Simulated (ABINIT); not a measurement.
# Al2BP (P3m1) in ABINIT: settings compared, part 3 of 3

ABINIT 10.8.3 (patched build).

## (4) Single point, PBE

run.abi reads:

```
pp_dirpath "./"
pseudos "Al.upf, B.upf, P.upf"

acell 6.4836314363 6.4836451615 12.6134494503
rprim
     1.0000000000     0.0000000000     0.0000000000
    -0.5000003989     0.8660251735     0.0000000000
     0.0000000000     0.0000000000     1.0000000000
ntypat 3
znucl 13 5 15
natom 4
typat 1 1 2 3
xred
     0.3333300000     0.6666700000     0.9299400000
     0.6666700000     0.3333300000     0.4734900000
     0.3333300000     0.6666700000     0.6186100000
     0.6666700000     0.3333300000     0.1188900000

ecut 38.0

kptopt 1
ngkpt 7 7 3
nshiftk 1
shiftk 0.0 0.0 0.0

ixc 11

nband 11
occopt 3
tsmear 0.05 eV

nstep 100
tolvrs 1.0e-10

iomode 3
prtwf 0
prteig 0
prtebands 0
enunit 1
prtvol 2
prtden 1
prtvha 1
prtvclmb 1
prtpot 1
prtelf 1
```

Potentials or basis: PseudoDojo NC SR PBE v0.5 standard.

Run with:

```sh
> abinit run.abi > log 2>&1
```

run.abo:

```text
.Version 10.8.3 of ABINIT
 Symmetries : space group Cm (#  8); Bravais mC (1-face-center monocl.)
================================================================================
 Values of the parameters that define the memory need of the present run
     intxc =       0    ionmov =       0      iscf =       7    lmnmax =       6
     lnmax =       6     mgfft =      72  mpssoang =       3    mqgrid =    3501
     natom =       4  nloc_mem =       1    nspden =       1   nspinor =       1
    nsppol =       1      nsym =       2    n1xccc =    2501    ntypat =       3
    occopt =       3   xclevel =       2
       mpw =        5165          nfft =       93312          nkpt =          44
================================================================================
================================================================================

--------------------------------------------------------------------------------
------------- Echo of variables that govern the present computation ------------
--------------------------------------------------------------------------------
 -outvars: echo values of preprocessed input variables --------
            acell      6.4836382990E+00  6.4836382990E+00  1.2613449450E+01 Bohr
              amu      2.69815390E+01  1.08110000E+01  3.09737620E+01
             ecut      3.80000000E+01 Hartree
           enunit           1
              ixc          11
         kptrlatt        7    0    0      0    7    0      0    0    3
          kptrlen      3.78403484E+01
            natom           4
            nband          11
            ngfft          36      36      72
             nkpt          44
            nstep         100
             nsym           2
           ntypat           3
           occopt           3
        prtebands           0
           prteig           0
           prtelf           1
           prtpot           1
         prtvclmb           1
           prtvha           1
           prtvol           2
            prtwf           0
            rprim      1.0000000000E+00 -6.1109997758E-07  0.0000000000E+00
                      -4.9999986966E-01  8.6602547904E-01  0.0000000000E+00
                       0.0000000000E+00  0.0000000000E+00  1.0000000000E+00
          spgroup           8
           tolvrs      1.00000000E-10
           tsmear      1.83746611E-03 Hartree
            typat      1  1  2  3
           xangst     -1.6856840642E-05  1.9808944731E+00  6.2071170108E+00
                       1.7155141186E+00  9.9043133155E-01  3.1604273753E+00
                      -1.6856840642E-05  1.9808944731E+00  4.1290670947E+00
                       1.7155141186E+00  9.9043133155E-01  7.9356102696E-01
            xcart     -3.1854812161E-05  3.7433480384E+00  1.1729751182E+01
                       3.2418518494E+00  1.8716439631E+00  5.9723421802E+00
                      -3.1854812161E-05  3.7433480384E+00  7.8028059645E+00
                       3.2418518494E+00  1.8716439631E+00  1.4996130051E+00
             xred      3.3333000000E-01  6.6667000000E-01  9.2994000000E-01
                       6.6667000000E-01  3.3333000000E-01  4.7349000000E-01
                       3.3333000000E-01  6.6667000000E-01  6.1861000000E-01
                       6.6667000000E-01  3.3333000000E-01  1.1889000000E-01
            znucl       13.00000    5.00000   15.00000

================================================================================

 chkinp: Checking input parameters for consistency.

================================================================================
[... 280 lines left out ...]
 frms,max,avg= 4.7012275E-04 1.1753499E-03   8.765E-11 -5.060E-11  3.013E-08 h/b

 cartesian forces (eV/Angstrom) at end:
    1      0.00021822412913    -0.00012599187050    -0.01007868475871
    2     -0.00014143744024     0.00008165901601     0.06043892094451
    3      0.00015016463237    -0.00008669766716    -0.05672592017573
    4     -0.00022695132125     0.00013103052165     0.00636568398993
 frms,max,avg= 2.4174684E-02 6.0438921E-02   4.507E-09 -2.602E-09  1.549E-06 e/A
 length scales=  6.483638298962  6.483638298962 12.613449450300 bohr
              =  3.430993629221  3.430993629221  6.674749995448 angstroms
 Fermi (or HOMO) energy (eV) =   4.11875   Average Vxc (eV)=  -9.46902
 Eigenvalues (   eV  ) for nkpt=  44  k points:
 kpt#   1, nband= 11, wtk=  0.00680, kpt=  0.0000  0.0000  0.0000 (reduced coord)
  -7.62782   -4.24250   -2.01129    3.78132    5.18075    5.18087    6.51561    6.51573
   7.11543    9.91858   10.71196
 kpt#   2, nband= 11, wtk=  0.02721, kpt=  0.1429  0.0000  0.0000 (reduced coord)
  -7.35621   -3.96427   -1.74107    3.54224    3.83476    4.71546    5.28459    6.21031
   7.41763    9.56218   10.82467
 kpt#   3, nband= 11, wtk=  0.02721, kpt=  0.2857  0.0000  0.0000 (reduced coord)
  -6.59561   -3.17426   -1.01571    1.10988    3.01979    3.67900    3.96719    5.61142
   7.89335    8.32961    8.93399
 kpt#   4, nband= 11, wtk=  0.02721, kpt=  0.4286  0.0000  0.0000 (reduced coord)
  -5.66176   -2.28422   -0.86075    0.34759    1.03129    2.84397    3.51327    5.21286
   7.33950    7.81589    9.48201
 kpt#   5, nband= 11, wtk=  0.01361, kpt=  0.1429  0.1429  0.0000 (reduced coord)
  -6.83726   -3.42702   -1.23366    1.99693    3.31579    3.82329    4.12112    5.27210
   7.96212    9.13270    9.53824
 kpt#   6, nband= 11, wtk=  0.02721, kpt=  0.2857  0.1429  0.0000 (reduced coord)
  -5.94595   -2.50010   -0.58320    0.47543    1.87121    2.59916    3.35125    4.34284
[... 100 lines left out ...]
 kpt#  40, nband= 11, wtk=  0.02721, kpt=  0.2857 -0.4286  0.3333 (reduced coord)
  -5.89907   -2.84307   -0.26545    0.73607    2.01458    2.57520    3.18727    4.10671
   7.34454    8.18881    9.83632
 kpt#  41, nband= 11, wtk=  0.01361, kpt=  0.4286 -0.4286  0.3333 (reduced coord)
  -5.62486   -2.43657   -0.98856    0.13540    1.78225    3.17095    3.60785    4.98247
   6.50640    7.66445    8.35451
 kpt#  42, nband= 11, wtk=  0.02721, kpt=  0.1429 -0.2857  0.3333 (reduced coord)
  -6.77369   -3.90181   -0.06897    1.82197    2.62161    3.56331    3.98621    5.01651
   8.29574    9.29760   10.44169
 kpt#  43, nband= 11, wtk=  0.01361, kpt=  0.2857 -0.2857  0.3333 (reduced coord)
  -6.53582   -3.62586    0.02017    1.12697    2.47163    3.18871    4.05468    5.40400
   7.60688    8.49343    9.38445
 kpt#  44, nband= 11, wtk=  0.01361, kpt=  0.1429 -0.1429  0.3333 (reduced coord)
  -7.28655   -4.47076   -0.46593    2.02847    3.68314    4.78277    5.17843    6.06521
   8.77379    9.68903   10.70466
 Total charge density [el/Bohr^3]
)     Maximum=    1.3105E-01  at reduced coord.    0.3333    0.6667    0.6806
)Next maximum=    1.3062E-01  at reduced coord.    0.3333    0.6667    0.6944
)     Minimum=    1.6164E-03  at reduced coord.    0.3333    0.6667    0.9306
)Next minimum=    1.6568E-03  at reduced coord.    0.6667    0.3333    0.4722
   Integrated=    1.4000E+01

--- !EnergyTerms
iteration_state     : {dtset: 1, }
comment             : Components of total free energy in Hartree
kinetic             :  6.05285528156478E+00
hartree             :  1.27085306971626E+00
xc                  : -5.36483980752269E+00
Ewald energy        : -1.41540587826407E+01
psp_core            :  5.97876777390520E-01
local_psp           : -4.77729131976937E+00
non_local_psp       :  1.91361517109796E+00
internal            : -1.44609896101633E+01
'-kT*entropy'       : -8.00852819103362E-04
total_energy        : -1.44617904629824E+01
total_energy_eV     : -3.93525366096658E+02
band_energy         : -1.05495797711033E-02
...

 Cartesian components of stress tensor (hartree/bohr^3)
  sigma(1 1)= -8.63252068E-05  sigma(3 2)= -6.08311169E-09
  sigma(2 2)= -8.63751384E-05  sigma(3 1)=  1.05362492E-08
  sigma(3 3)= -6.98558622E-05  sigma(2 1)= -4.32420888E-08

-Cartesian components of stress tensor (GPa)         [Pressure=  2.3788E+00 GPa]
- sigma(1 1)= -2.53977527E+00  sigma(3 2)= -1.78971325E-04
- sigma(2 2)= -2.54124431E+00  sigma(3 1)=  3.09987155E-04
- sigma(3 3)= -2.05523042E+00  sigma(2 1)= -1.27222618E-03

== END DATASET(S) ==============================================================
================================================================================

 -outvars: echo values of variables after computation  --------
            acell      6.4836382990E+00  6.4836382990E+00  1.2613449450E+01 Bohr
           etotal     -1.4461790463E+01
            fcart      4.2437836456E-06 -2.4501517849E-06 -1.9599921292E-04
                      -2.7505202938E-06  1.5880150286E-06  1.1753498813E-03
                       2.9202371595E-06 -1.6860011928E-06 -1.1031435125E-03
                      -4.4135005113E-06  2.5481379492E-06  1.2379284416E-04
            rprim      1.0000000000E+00 -6.1109997758E-07  0.0000000000E+00
                      -4.9999986966E-01  8.6602547904E-01  0.0000000000E+00
                       0.0000000000E+00  0.0000000000E+00  1.0000000000E+00
           strten     -8.6325206829E-05 -8.6375138404E-05 -6.9855862215E-05
                      -6.0831116892E-09  1.0536249248E-08 -4.3242088803E-08
           xangst     -1.6856840642E-05  1.9808944731E+00  6.2071170108E+00
                       1.7155141186E+00  9.9043133155E-01  3.1604273753E+00
                      -1.6856840642E-05  1.9808944731E+00  4.1290670947E+00
                       1.7155141186E+00  9.9043133155E-01  7.9356102696E-01
             xred      3.3333000000E-01  6.6667000000E-01  9.2994000000E-01
                       6.6667000000E-01  3.3333000000E-01  4.7349000000E-01
                       3.3333000000E-01  6.6667000000E-01  6.1861000000E-01
                       6.6667000000E-01  3.3333000000E-01  1.1889000000E-01
 Calculation completed.
```

Wall time 81 s (1 thread of AMD EPYC 7R43 (Zen 3), shared host); peak memory 0.12 GiB.

What came out:

```yaml
Free_energy: -393.5254 eV
Pressure: 2.4 GPa
Largest_force: 0.060 eV/Å
Band_gap_on_the_k_mesh: none (metal or under the smearing width)
Valence_electrons_inside_the_program's_atomic_spheres: Al 0.96, 0.89; B 2.29; P 2.85
```

Forces on the atoms (eV/Å):
```
Al   0.000  0.000 -0.010
Al   0.000  0.000  0.060
B    0.000  0.000 -0.057
P    0.000  0.000  0.006
```

## (5) Single point, PBEsol

run.abi, as its differences from that of step 4:

```diff
@@ -1 +1,2 @@
+# Pseudopotentials
 pp_dirpath "./"
@@ -3,3 +4,4 @@
 
-acell 6.4836314363 6.4836451615 12.6134494503
+# Structure
+acell 3.43099 3.430997263 6.67475 Angstrom
 rprim
@@ -18,4 +20,6 @@
 
-ecut 38.0
+# Plane-wave basis
+ecut 1034.032677 eV
 
+# k points
 kptopt 1
@@ -25,8 +29,11 @@
 
-ixc 11
+# Exchange and correlation
+ixc -116133
 
+# Bands and occupations
 nband 11
 occopt 3
-tsmear 0.05 eV
+tsmear 0.00183747
 
+# SCF cycle
 nstep 100
@@ -34,2 +41,3 @@
 
+# Output
 iomode 3
@@ -39,3 +47,2 @@
 enunit 1
-prtvol 2
 prtden 1
```

Potentials or basis: PseudoDojo NC SR PBEsol v0.4 stringent.

Run with:

```sh
> abinit run.abi > log 2>&1
```

Wall time 71 s (1 thread of Intel Xeon 6975P-C (Granite Rapids), shared host); peak memory 0.12 GiB.

Results (log left out):

```yaml
Free_energy: -393.2737 eV
Pressure: 0.6 GPa
Largest_force: 0.072 eV/Å
Band_gap_on_the_k_mesh: none (metal or under the smearing width)
Valence_electrons_inside_the_program's_atomic_spheres: Al 0.97, 0.89; B 2.27; P 2.84
```

Forces in eV/Å, atoms in the order of the input:
```
Al   0.000  0.000  0.004
Al   0.000  0.000  0.028
B    0.000  0.000 -0.072
P    0.000  0.000  0.040
```

Stress tensor (GPa, compression positive):
```
0.52 0.00 0.00
0.00 0.52 0.00
0.00 0.00 0.72
```

Levels at points of the mesh, in eV from the Fermi level:
```tsv
k point	band 3	band 4	band 5	band 6	band 7	band 8	band 9	band 10	band 11
(0.00, 0.00, 0.00)	-6.15	-0.31	1.08	1.08	2.42	2.42	2.96	5.73	6.56
```

## (6) Overview

```tsv
level	potentials or basis	cell	cutoff (eV)	gap on the mesh (eV)	pressure (GPa)	largest force (eV/Å)
BLYP	PseudoDojo NC SR PBE v0.4.1 standard	cell stretched	762	none	-0.3	0.45
PBEsol	PseudoDojo NC SR PBEsol v0.4.1 standard	as given	925	none	0.6	0.07
PBE	PseudoDojo NC SR PBE v0.5 standard	as given	1034	none	2.4	0.06
PBEsol	PseudoDojo NC SR PBEsol v0.4 stringent	as given	1034	none	0.6	0.07
```

Alike in all rows: task single point; no spin polarisation; k mesh 7 × 7 × 3; smearing fermi-dirac 0.05 eV.

Caveats: the potentials were made for another functional, which shifts forces and pressure (some runs).

Total energies depend on the potentials used, so only differences within one code and one set of settings carry meaning.
